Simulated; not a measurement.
What does the program print for the nuclei with this input?

The cell is a diffraction structure from the COD whose atoms were relaxed with PBE, the cell held.

```yaml
crystal:
  lattice:
    - [4.994, 0.0, 0.0]
    - [-2.497, 4.3249308665, 0.0]
    - [0.0, 0.0, 11.3871]
  atoms:
    - { symbol: Ga, position: [0.4468315925, 0.0, 0.3333333333] }
    - { symbol: Ga, position: [0.0, 0.4468315925, 0.6666666667] }
    - { symbol: Ga, position: [0.5531684075, 0.5531684075, 0.0] }
    - { symbol: As, position: [0.4454789164, 0.0, 0.8333333333] }
    - { symbol: As, position: [0.0, 0.4454789164, 0.1666666667] }
    - { symbol: As, position: [0.5545210836, 0.5545210836, 0.5] }
    - { symbol: O, position: [0.3918591242, 0.3227038097, 0.3805113158] }
    - { symbol: O, position: [0.6772961903, 0.0691553145, 0.7138446491] }
    - { symbol: O, position: [0.9308446855, 0.6081408758, 0.0471779825] }
    - { symbol: O, position: [0.3227038097, 0.3918591242, 0.6194886842] }
    - { symbol: O, position: [0.0691553145, 0.6772961903, 0.2861553509] }
    - { symbol: O, position: [0.6081408758, 0.9308446855, 0.9528220175] }
    - { symbol: O, position: [0.3904775604, 0.2997148721, 0.8695916053] }
    - { symbol: O, position: [0.7002851279, 0.0907626883, 0.2029249387] }
    - { symbol: O, position: [0.9092373117, 0.6095224396, 0.536258272] }
    - { symbol: O, position: [0.2997148721, 0.3904775604, 0.1304083947] }
    - { symbol: O, position: [0.0907626883, 0.7002851279, 0.7970750613] }
    - { symbol: O, position: [0.6095224396, 0.9092373117, 0.463741728] }
kpoints:
  mp_grid: { grid: [5, 5, 2] }
scf:
  occupations: { method: fermi_dirac, width: 0.02 }
hamiltonian:
  xc: r2scan
  pseudopotentials: { kind: paw }
output:
  forces: true
  stress: true
  populations: true
  efg:
    quadrupole_moments_barn: { Ga: 0.107, As: 0.311, O: -0.02558 }
    contact_densities: true
```

```sh
dft run input.yaml --threads 1 --pin off --max-ram 2560MiB --backend cpu --events-out ev --progress --plain --runs-dir out
```

Of the output, the block on the nuclei alone is shown; the set-up, the SCF iterations, energies, forces and stress are cut. One atom of each set with nearly equal values is shown.

```
--- PAW observables at the nuclei: V_zz in 10²¹ V/m², potentials from the cell's mean, atoms counted from 1 ---
  atom   1  Ga V_zz =    -1.935818   η = 0.4584   by run symmetry: allowed   C_q = -5.0084 MHz
            electrostatic potential = -4129.023573 V   contact ρ = 187212.884259 e/Å³
  atom   4  As V_zz =    -0.903757   η = 0.0258   by run symmetry: allowed   C_q = -6.7962 MHz
            electrostatic potential = -4509.630500 V   contact ρ = 235248.546576 e/Å³
  atom   7  O  V_zz =   +13.999477   η = 0.5670   by run symmetry: allowed   C_q = -8.6590 MHz
            electrostatic potential = -620.273745 V   contact ρ = 2152.626313 e/Å³
  atom  13  O  V_zz =   +14.074791   η = 0.4831   by run symmetry: allowed   C_q = -8.7056 MHz
            electrostatic potential = -620.261546 V   contact ρ = 2152.637134 e/Å³
```

The run took 70 s of wall time (70 s of CPU time) and 1.1 GiB at its peak, on 1 thread of Intel Xeon Platinum 8375C CPU @ 2.90GHz (Ice Lake) (x86_64; 90 cores open to the job, memory cap 2.5 GiB, no GPU), a shared host with a load of 0.8 a core.

The largest force is 0.6 eV/Å, so the atoms aren't at the calculated equilibrium and relaxing them would move these values.
